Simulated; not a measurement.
Level of theory: DFT PBE, scalar-relativistic, plane waves, PAW. All cells share a 420 eV cutoff and Γ-centred k meshes spaced at most about 0.3 Å⁻¹ (2π included). No spin polarisation in the final relaxations.

All energies are static (0 K, no zero-point motion). All come from trial cells, and lower structures may exist.

Problem. Which of these relaxed structures of KH is the lowest in energy?
1.

```cif
data_structure
_symmetry_space_group_name_H-M 'Pm'
_symmetry_Int_Tables_number 6
_cell_length_a 5.7143
_cell_length_b 4.0245
_cell_length_c 7.0881
_cell_angle_alpha 90.000
_cell_angle_beta 113.733
_cell_angle_gamma 90.000
_cell_volume 149.22
loop_
_atom_site_label
_atom_site_type_symbol
_atom_site_symmetry_multiplicity
_atom_site_Wyckoff_symbol
_atom_site_fract_x
_atom_site_fract_y
_atom_site_fract_z
_atom_site_occupancy
K1 K 1 b 0.45846 0.50000 0.46403 1
K2 K 1 b 0.09271 0.50000 0.83906 1
K3 K 1 a 0.74294 0.00000 0.12726 1
H1 H 1 b 0.59247 0.50000 0.86990 1
H2 H 1 a 0.86719 0.00000 0.53955 1
H3 H 1 a 0.24622 0.00000 0.16019 1
```

2.

```cif
data_structure
_symmetry_space_group_name_H-M 'Fm-3m'
_symmetry_Int_Tables_number 225
_cell_length_a 5.7003
_cell_length_b 5.7003
_cell_length_c 5.7003
_cell_angle_alpha 90.000
_cell_angle_beta 90.000
_cell_angle_gamma 90.000
_cell_volume 185.22
loop_
_atom_site_label
_atom_site_type_symbol
_atom_site_symmetry_multiplicity
_atom_site_Wyckoff_symbol
_atom_site_fract_x
_atom_site_fract_y
_atom_site_fract_z
_atom_site_occupancy
K1 K 4 b 0.50000 0.00000 0.00000 1
H1 H 4 a 0.00000 0.00000 0.00000 1
```

Solution. 2. It has the rock salt type, space group Fm-3m (No. 225); the next, 1, with space group Pm (No. 6), lies 53 meV/atom higher. Counting H atoms around K (those within 1.25 times the shortest such distance or 1.15 times the sum of covalent radii; a slash parts the counts of unlike sites), the lowest has K 6 and the next has K 5/6.

With hydrogen, zero-point motion can shift such differences by 10 meV/atom or more. Cells relaxed within their symmetry can be saddle points. The Fm-3m cell of KH came from shaking the Pm one. The part of the Crystallography Open Database at hand lists KH in space group No. 225; sharing a group (Fm-3m) doesn't make a cell the listed structure. Some candidate types were left out of the draw beforehand, so a known form may be missing.

Cost: of two of the runs behind this (PBE cell relaxation; inputs of 2 to 6 atoms), the shorter took 2.8 s of wall time and the longer 37 s, on one thread of Arm Neoverse V1. Launch command: `dft run input.yaml --threads 1 --pin off --max-ram 2560MiB --backend cpu --events-out ev --progress --plain --runs-dir out`. The hosts were shared, and the program was a development build.
